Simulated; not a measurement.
Molecular dynamics on a 2×2×2 supercell (16 atoms) of GeSe (rocksalt), relaxed with r2SCAN. Forces come from r2SCAN: Langevin thermostat and barostat (NPT), 1300 K, steps of 3 fs. Computed, non-magnetic; the trajectory is short and the cell small, so nothing here is a converged average. The structure comes from a prototype and may be hypothetical.

```yaml
crystal:
  lattice:
    - [0.0, 5.621781125, 5.621781125]
    - [5.621781125, 0.0, 5.621781125]
    - [5.621781125, 5.621781125, 0.0]
  atoms:
    - { symbol: Ge, position: [0.0, 0.0, 0.0] }
    - { symbol: Se, position: [0.25, 0.25, 0.25] }
    - { symbol: Ge, position: [0.0, 0.0, 0.5] }
    - { symbol: Se, position: [0.25, 0.25, 0.75] }
    - { symbol: Ge, position: [0.0, 0.5, 0.0] }
    - { symbol: Se, position: [0.25, 0.75, 0.25] }
    - { symbol: Ge, position: [0.0, 0.5, 0.5] }
    - { symbol: Se, position: [0.25, 0.75, 0.75] }
    - { symbol: Ge, position: [0.5, 0.0, 0.0] }
    - { symbol: Se, position: [0.75, 0.25, 0.25] }
    - { symbol: Ge, position: [0.5, 0.0, 0.5] }
    - { symbol: Se, position: [0.75, 0.25, 0.75] }
    - { symbol: Ge, position: [0.5, 0.5, 0.0] }
    - { symbol: Se, position: [0.75, 0.75, 0.25] }
    - { symbol: Ge, position: [0.5, 0.5, 0.5] }
    - { symbol: Se, position: [0.75, 0.75, 0.75] }
kpoints:
  mp_grid: { grid: [2, 2, 2] }
hamiltonian:
  xc: r2scan
scf:
  occupations: { method: fermi_dirac, width: 0.112 }
md:
  ensemble: npt_langevin
  temperature: 1300
  timestep: 3.0
  n_steps: 40
  initial_velocities: maxwell_boltzmann
  seed: 5772
```

Command: `dft run input.yaml --threads 4 --pin off --max-ram 3686MiB --backend cpu --events-out ev --progress --plain --runs-dir out`. It ended after 7.6 min on 4 threads of Arm Neoverse N1, with other jobs on the host; peak host memory 2.8 GiB.

```
step  t (fs)  T (K)  free energy F from step 0 (meV/atom)  kinetic energy (meV/atom)  pressure (GPa)  volume (Å³/atom)  largest force (eV/Å)
   0       0   1219                                   0.0                      157.5            0.22             22.21                  0.00
   1       3   1169                                   0.1                      151.1            0.22             22.21                  0.17
   2       6   1183                                   0.6                      153.0            0.30             22.20                  0.34
   3       9   1238                                   1.6                      160.1            0.44             22.19                  0.50
   4      12   1209                                   3.2                      156.3            0.57             22.18                  0.65
   5      15   1269                                   5.3                      164.0            0.80             22.17                  0.77
   6      18   1198                                   7.9                      154.9            0.99             22.16                  0.87
   7      21    941                                  11.2                      121.6            1.07             22.16                  1.09
   8      24    834                                  15.1                      107.8            1.24             22.16                  1.33
   9      27    816                                  19.7                      105.4            1.45             22.17                  1.59
  10      30    884                                  25.2                      114.3            1.69             22.19                  1.86
  11      33    868                                  31.9                      112.3            1.90             22.22                  2.18
  12      36    812                                  39.0                      104.9            2.09             22.25                  2.52
  13      39    827                                  45.9                      106.9            2.33             22.27                  2.83
```

The temperature starts at 1219 K, is lowest at step 12 (812 K, 36 fs) and ends at 827 K. The thermostat hasn't had time to restore it. The atoms start on their lattice sites with kinetic energy alone, so much of it first passes into potential energy. The job's limit cut the run after 13 of 40 steps.

Positions (Å) and forces (eV/Å) at step 13:
```
cell (Å): 0.000 5.627 5.627; 5.627 0.000 5.627; 5.627 5.627 0.000
Ge   0.127  -0.020  -0.113    -0.219  -0.094   0.513
Se   2.942   2.851   2.780    -0.837  -0.168   0.833
Ge   2.733   3.024  -0.180    -0.126  -0.250   1.840
Se   5.524   5.638   2.941     1.008   0.216   0.056
Ge   2.772  -0.051   2.703    -0.412   0.007   0.056
Se   5.776   2.731   5.662    -0.107   0.334  -0.006
Ge   5.395   2.813   2.892     0.504   0.298  -0.439
Se   8.512   5.595   5.637    -0.084   0.216  -0.002
Ge  -0.084   2.822   2.617    -0.336  -0.363   0.505
Se   2.860   5.532   5.537     0.091  -0.044   0.672
Ge   2.854   5.613   2.841     0.132  -0.059  -0.252
Se   5.679   8.439   5.652    -0.280  -0.202   0.282
Ge   2.466   2.748   5.520     0.810   0.311  -0.350
Se   5.792   5.729   8.546    -0.517  -0.307  -0.017
Ge   5.646   5.555   5.876    -0.118   0.144  -0.902
Se   8.462   8.497   8.791     0.491  -0.041  -2.790
```
